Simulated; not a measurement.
Method: DFT PBE, scalar-relativistic, plane waves, PAW. All cells share a 420 eV cutoff and Γ-centred k meshes spaced about 0.3 Å⁻¹ or finer (0.25 for metals, 2π included). No spin polarisation in the final relaxations.

All energies are static (0 K, no zero-point motion). All come from trial cells, and lower structures may exist.

Problem. Order these relaxed structures of BeS₂ by energy, lowest first, with the energy over the lowest of them.
A.

```xyz
6
Lattice="4.6759 0.0000 0.0000 0.0000 4.6759 0.0000 0.0000 0.0000 5.8907" Properties=species:S:1:pos:R:3 pbc="T T T"
Be    0.0000    0.0000    0.0000
Be    2.3379    2.3379    0.0000
S     3.9283    1.5903    1.1538
S     0.7476    3.0855    1.1538
S     1.5903    0.7476    4.7369
S     3.0855    3.9283    4.7369
```

B.

```xyz
12
Lattice="5.5441 0.0000 0.0000 0.0000 5.5441 0.0000 0.0000 0.0000 5.5441" Properties=species:S:1:pos:R:3 pbc="T T T"
Be    0.0000    2.7721    2.7721
Be    0.0000    0.0000    0.0000
Be    2.7721    2.7721    0.0000
Be    2.7721    0.0000    2.7721
S     4.9429    0.6012    3.3733
S     0.6012    4.9429    2.1708
S     3.3733    3.3733    3.3733
S     2.1708    2.1708    2.1708
S     3.3733    4.9429    0.6012
S     2.1708    0.6012    4.9429
S     0.6012    3.3733    4.9429
S     4.9429    2.1708    0.6012
```

C.

```xyz
6
Lattice="-1.9309 4.4531 2.9605 1.9309 -4.4531 2.9605 1.9309 4.4531 -2.9605" Properties=species:S:1:pos:R:3 pbc="T T T"
Be    0.0000    0.0000    1.4802
Be    0.0000    0.0000    4.4407
S     1.2927    0.8723    0.0000
S     0.6382    3.5808    2.9605
S     1.2927   -0.8723    2.9605
S     0.6382    5.3254    0.0000
```

Solution. A (0 meV/atom), C (149 meV/atom), B (175 meV/atom). Forms: A P-42_1m; C Ibam; B pyrite type, Pa-3. Counting S atoms around Be (those within 1.25 times the shortest such distance or 1.15 times the sum of covalent radii): A has Be 4; C has Be 4; B has Be 6. A holds S–S pairs (shortest 2.11 Å); C holds S–S pairs (shortest 2.16 Å); B holds S–S pairs (shortest 2.08 Å).

Weakly bound directions are ill-defined at this level, which has no dispersion term (P-42_1m, Ibam), and this can change margins and order among such cells. With atoms moved at random, P-42_1m came back. Without a clear test, and held by symmetry: Ibam and Pa-3.

Some candidate types were left out of the draw beforehand, so a known form may be missing.

Cost: 6 of the runs behind this (PBE cell relaxation; inputs of 6 to 12 atoms) took 13 to 80 s of wall time each (median 46 s), on one thread of Intel Xeon at 2.7 GHz. Launch command: `dft run input.yaml --threads 1 --pin off --max-ram 2560MiB --backend cpu --events-out ev --progress --plain --runs-dir out`. The hosts were shared, and the program was a development build.
